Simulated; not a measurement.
Ru, omega (AlB2-type): geometry optimisation

Computed with DFT, r2SCAN, plane waves (500 eV) with PAW, scalar-relativistic. The PAW files were generated under PBE, with cores re-solved for the functional.

k-point mesh 9×9×12, Fermi-Dirac smearing 0.1 eV, no spin polarisation. Cell and atoms relax.

Starting structure:

```yaml
crystal:
  lattice:
    - [4.2469224303, 0.0, 0.0]
    - [-2.1234612151, 3.6779427125, 0.0]
    - [0.0, 0.0, 2.6033634498]
  atoms:
    - { symbol: Ru, position: [0.0, 0.0, 0.0] }
    - { symbol: Ru, position: [0.3333333333, 0.6666666667, 0.5] }
    - { symbol: Ru, position: [0.6666666667, 0.3333333333, 0.5] }
hamiltonian:
  xc: r2scan
  pseudopotentials:
    kind: paw
    paw:
      Ru: "pseudopotentials/Ru.paw"
basis:
  ecutwfc: 500
  fft_grid_basis: typed
kpoints:
  mp_grid: { grid: [9, 9, 12], shift: [0, 0, 0] }
magnetization:
  spin_polarized: false
scf:
  occupations: { method: fermi_dirac, width: 0.1 }
relax:
  max_steps: 60
  f_tol: 0.01
  cell: {}
```

The pressure at the start is 6.3 GPa. By how much does the volume change?

From 13.55 to 13.83 Å³ per atom, 2.0 %. The final cell has a = 4.240 Å, c = 2.665 Å (c/a = 0.629).

How much energy does the relaxation gain?

13.0 meV per atom.

Run time: the r2SCAN relaxation behind this (3 atoms in its input) took 91 s of wall time on one thread of Intel Xeon Platinum 8259CL (Skylake/Cascade Lake). Launch command: `dft run input.yaml --threads 1 --pin off --max-ram 3584MiB --backend cpu --events-out ev --progress --plain --runs-dir out`. The host was shared, and the program was a development build.
